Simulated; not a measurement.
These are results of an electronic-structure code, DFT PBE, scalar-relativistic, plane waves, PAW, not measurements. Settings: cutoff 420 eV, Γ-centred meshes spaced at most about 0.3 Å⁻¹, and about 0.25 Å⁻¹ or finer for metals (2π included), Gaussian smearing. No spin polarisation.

Each guess is relaxed in cell and atoms at zero pressure, on a coarse mesh first where it starts far from rest and then on a converged one. The steps can't lower the symmetry of the start, but it can rise. Energies are static (0 K, no zero-point motion).

Two unrelaxed guesses for Al3As:

A.

```
Al As
1.0
    -2.21453    2.21453    3.14807
     2.21453   -2.21453    3.14807
     2.21453    2.21453   -3.14807
Al As
3 1
Direct
  0.75000 0.25000 0.50000
  0.25000 0.75000 0.50000
  0.50000 0.50000 0.00000
  0.00000 0.00000 0.00000
```

B.

```
Al As
1.0
     4.30631    0.00000    0.00000
    -2.15316    3.72938    0.00000
     0.00000    0.00000    4.54487
Al As
3 1
Direct
  0.00000 0.00000 0.50000
  0.33333 0.66667 0.00000
  0.66667 0.33333 0.00000
  0.00000 0.00000 0.00000
```

Task: Where do they end, and which end is lower?

Result: A ends lower, by 0.50 eV/atom. A: I4/mmm at 15.4 Å³/atom → I4/mmm (TiAl3 (D0_22) type) at 17.4 Å³/atom; B: P6/mmm at 18.2 Å³/atom → P6/mmm (Li3N type) at 24.8 Å³/atom. Counting Al atoms around As (those within 1.25 times the shortest such distance or 1.15 times the sum of covalent radii; a plus sign parts nearer from farther groups; the shortest distance is added where it is long for a bond), the end of A has As 12 from 2.9 Å and the end of B has As 2+6. End of A. Conventional cell: a = 4.050 Å, c = 8.507 Å. Al on a site of symmetry 4/mmm has 4 As at 2.86 Å and 8 Al at 2.94 Å; Al on a site of symmetry -4m2 is surrounded by 8 Al at 2.86–2.94 Å and 4 As at 2.94 Å; around As lie 12 Al at 2.86–2.94 Å. End of B. Conventional cell: a = 4.787 Å, c = 4.999 Å. Al on a site of symmetry 6/mmm has 2 As at 2.50 Å; around Al on a site of symmetry -6m2 lie 3 As at 2.76 Å and 3 Al at 2.76 Å; around As lie 2 Al at 2.50 Å and 6 Al at 2.76 Å.

Ends held by symmetry can be saddle points. Neither end is the lowest form computed: that has space group R-3c (No. 167) and lies 51 meV/atom below the better end. Even the lowest of the cells shown lies +0.11 eV/atom against the elements. Some types were kept out of the candidates beforehand, so the set may lack a known form.
